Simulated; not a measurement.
Two free-standing sheets computed with a PAW code: WSi2N4 (MoSi2N4-type monolayer, relaxed with r2SCAN, a = 2.896 Å); ZrSi2N4 (MoSi2N4-type monolayer, relaxed with r2SCAN, a = 3.041 Å). These are one-electron levels of isolated sheets against the vacuum level; interface dipoles and quasiparticle corrections are left out. No spin polarisation and no zero-point or thermal terms; whether a cell exists isn't addressed.

| level | WSi2N4 valence top (eV) | WSi2N4 conduction bottom (eV) | ZrSi2N4 valence top (eV) | ZrSi2N4 conduction bottom (eV) |
| --- | --- | --- | --- | --- |
| PBE | -5.04 | -2.92 | -6.30 | -5.31 |
| r2SCAN | -5.17 | -2.95 | -6.62 | -5.25 |
| HSE06 | -5.53 | -2.83 | -7.16 | -5.16 |
| PBE0 | -5.88 | -2.50 | -7.54 | -4.83 |

(1) Work out the band offsets of the pair with HSE06.

(2) Which type of alignment is that, and where do carriers collect?

(3) What is the lattice mismatch?

(4) Do the edges of WSi2N4 straddle the water redox levels at pH 0, −4.44 and −5.67 eV?

Answers

(1) Valence offset: -5.53 − (-7.16) = 1.63 eV, with WSi2N4 on top. Conduction offset: |-2.83 − (-5.16)| = 2.33 eV, with ZrSi2N4 lower.

(2) Type II: holes collect in WSi2N4 and electrons in ZrSi2N4, across an interlayer gap of -5.16 − (-5.53) = 0.37 eV. The levels disagree: PBE type III, r2SCAN type III, HSE06 type II, PBE0 type II.

(3) (3.041 − 2.896)/2.896 = +5.0 %, so a stack forms a moiré pattern or strains both layers.

(4) The conduction bottom, -2.83 eV, lies 1.61 eV above H⁺/H₂, and the valence top, -5.53 eV, 0.14 eV above O₂/H₂O: too close to call, since an edge lies within 0.15 eV of a redox level.

Spin-orbit coupling is left out, which matters wherever the heavy atoms make up the band edges.

The meshes of the hybrids are coarse, so their gaps aren't converged to the digits shown.

Wall-clock times with 7 atoms in the input: PBE band structure (2 runs), 5.6 to 7.3 s each; r2SCAN single point (2 runs), 11 to 12 s each; PBE relaxation (2 runs), 25 to 28 s each; r2SCAN relaxation (2 runs), 39 s each; HSE06 single point (2 runs), 58 to 95 s each; PBE0 single point (2 runs), 58 to 96 s each. They ran on 4 threads of Arm Neoverse V1 or Arm Neoverse V2. This isn't a like-for-like benchmark. The hosts were shared, so the times are rough. The program was a development build.
